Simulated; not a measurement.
Trial structure of Mg₂ZnTe₃, not yet relaxed:

Space group P6_3/mmc (No. 194). a = 5.980 Å, b = 5.980 Å, c = 10.033 Å, α = 90.00°, β = 90.00°, γ = 120.00°
```
atom  site  symmetry       x       y       z
  Mg    4f       3m. 0.6667  0.3333  0.9376
  Zn    2a      -3m. 0.0000  0.0000  0.0000
  Te    6h       mm2  0.1728  0.3455  0.7500
```

The calculation used an electronic-structure code, DFT PBE, scalar-relativistic, plane waves, PAW. Settings: cutoff 420 eV, Γ-centred mesh 3×3×2 on the computed 12-atom cell, Gaussian smearing of 0.10 eV; no spin polarisation.

Energies over the elements count from the elements' standard structures at the same level, with no fitted energy shifts.

**Question.** What does a single point on this coarse mesh give?

**Answer.** The pressure is 6.8 GPa (the mean over three directions, positive in compression), the largest force is 0.94 eV/Å, and the energy is +0.39 eV/atom against the elements. The shortest distance is 2.88 Å.

**Question.** How much does it gain on relaxing, and where does it end?

**Answer.** Relaxing gains about 0.47 eV/atom (the start's value is from the coarse mesh, so the gain is rough) in 30 ionic steps and ends at −0.08 eV/atom on the finer mesh. The symmetry stays P6_3/mmc (No. 194). The volume per atom grows by 17.2 %, from 25.9 to 30.3 Å³. The shortest distance goes from 2.88 Å (Te–Te) to 2.83 Å (Zn–Te). The ratio c/a of the conventional cell changes by a factor of 0.54. Conventional cell: a = 7.753 Å, c = 6.993 Å. Mg is surrounded by 3 Te at 2.87 Å; around Zn lie 6 Te at 2.83 Å and 2 Zn at 3.50 Å; Te has 2 Zn at 2.83 Å and 2 Mg at 2.87 Å.

The last run used a 6×6×6 mesh for its 12-atom cell and Gaussian smearing of 0.10 eV. Spin–orbit coupling, which can matter for Te, is left out. The reference form of Te is held partly by dispersion forces, which this level lacks. The relaxation can't lower the symmetry of the start. A structure relaxed within its symmetry needn't be a true minimum. Another cell of Mg2ZnTe3 relaxed alike, in P-3m1, lies 0.49 eV/atom lower, so this cell isn't the stable form at this level.

Wall-clock times, where recorded: PBE single point (12 atoms), 24 s; PBE cell relaxation (5 runs, 6 to 12 atoms), 2 to 20 min each. They ran on one thread of AMD EPYC (Zen 3). Launch command: `dft run input.yaml --threads 1 --pin off --max-ram 2560MiB --backend cpu --events-out ev --progress --plain --runs-dir out`. Each time covers all that its run computed. The hosts were shared, and the program was a development build.
